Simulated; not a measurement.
Computed Hubbard U of LaS under several protocols (linear response)

```cif
data_structure
_symmetry_space_group_name_H-M 'Fm-3m'
_symmetry_Int_Tables_number 225
_cell_length_a 5.8420
_cell_length_b 5.8420
_cell_length_c 5.8420
_cell_angle_alpha 90.000
_cell_angle_beta 90.000
_cell_angle_gamma 90.000
_cell_volume 199.38
loop_
_atom_site_label
_atom_site_type_symbol
_atom_site_symmetry_multiplicity
_atom_site_Wyckoff_symbol
_atom_site_fract_x
_atom_site_fract_y
_atom_site_fract_z
_atom_site_occupancy
La1 La 4 b 0.50000 0.00000 0.00000 1
S1 S 4 a 0.00000 0.00000 0.00000 1
```

Plane waves and PAW, scalar-relativistic (no spin–orbit coupling), 8×8×8 k-mesh, space group Fm-3m; spin: none. U acts on the La 4f shell and is computed by perturbation theory on the q mesh given, once or until it repeats.

Question: What U results, and how much does the protocol matter?

Answer: 
```json
{"functional": "PBE", "mode": "one shot", "start": "U = 0", "q mesh": "2×2×2", "projectors": "all electron orthogonalised atomic", "cutoff (eV)": "420", "U (eV)": "La 4f: 3.63", "occupation in the last response cycle": "0.24", "gap with U": "zero (metallic on this mesh)"}
{"functional": "PBE", "mode": "self-consistent", "start": "U = 0", "q mesh": "2×2×2", "projectors": "all electron orthogonalised atomic", "cutoff (eV)": "420", "U (eV)": "La 4f: 2.77", "occupation in the last response cycle": "0.15", "gap with U": "zero (metallic on this mesh)"}
{"functional": "PBEsol", "mode": "one shot", "start": "U = 0", "q mesh": "2×2×2", "projectors": "all electron orthogonalised atomic", "cutoff (eV)": "420", "U (eV)": "La 4f: 3.63", "occupation in the last response cycle": "0.24", "gap with U": "zero (metallic on this mesh)"}
{"functional": "PBE", "mode": "one shot", "start": "U = 0", "q mesh": "2×2×2", "projectors": "all electron atomic", "cutoff (eV)": "420", "U (eV)": "La 4f: 2.52", "occupation in the last response cycle": "0.38", "gap with U": "zero (metallic on this mesh)"}
```

U is the difference of the inverse responses of the shell's occupation to a shift of its level, χ0⁻¹ − χ⁻¹. For the run that gives 2.52 eV: 1/(-0.2016) − 1/(-0.1336) = -4.96 + 7.49 = 2.53 eV (rounding, and the run's inverting the responses of all sites together, shift the last digit). χ0 is the response at fixed potentials; the self-consistent χ is smaller in size, because the electrons' repulsion opposes the change. With all else alike, changing the projectors from all electron orthogonalised atomic to all electron atomic moves U by -1.11 eV; changing the functional from PBE to PBEsol leaves U the same to 0.01 eV; changing the mode from one shot to self-consistent moves U by -0.86 eV. The values for La 4f spread over 1.1 eV, so a U holds for its own projectors and protocol alone. Of 5 runs of this kind 1 is left out: 1 repeats the settings of a row above.

Caveats: a shell that carries U holds about half an electron or less, so its U is sensitive to the projectors and mainly moves empty levels; filled bands differ between k-points; the q mesh wasn't varied.

Timing: 4 timed runs behind this (inputs of 2 atoms) took 3.3 to 17 s of wall time each, on 4 threads of Intel Xeon 6975P-C (Granite Rapids). Launch command: `dft run input.yaml --threads 4 --pin off --max-ram 6144MiB --backend cpu --events-out ev --progress --plain --runs-dir out`. The hosts were shared, so the times are rough. The program was a development build.
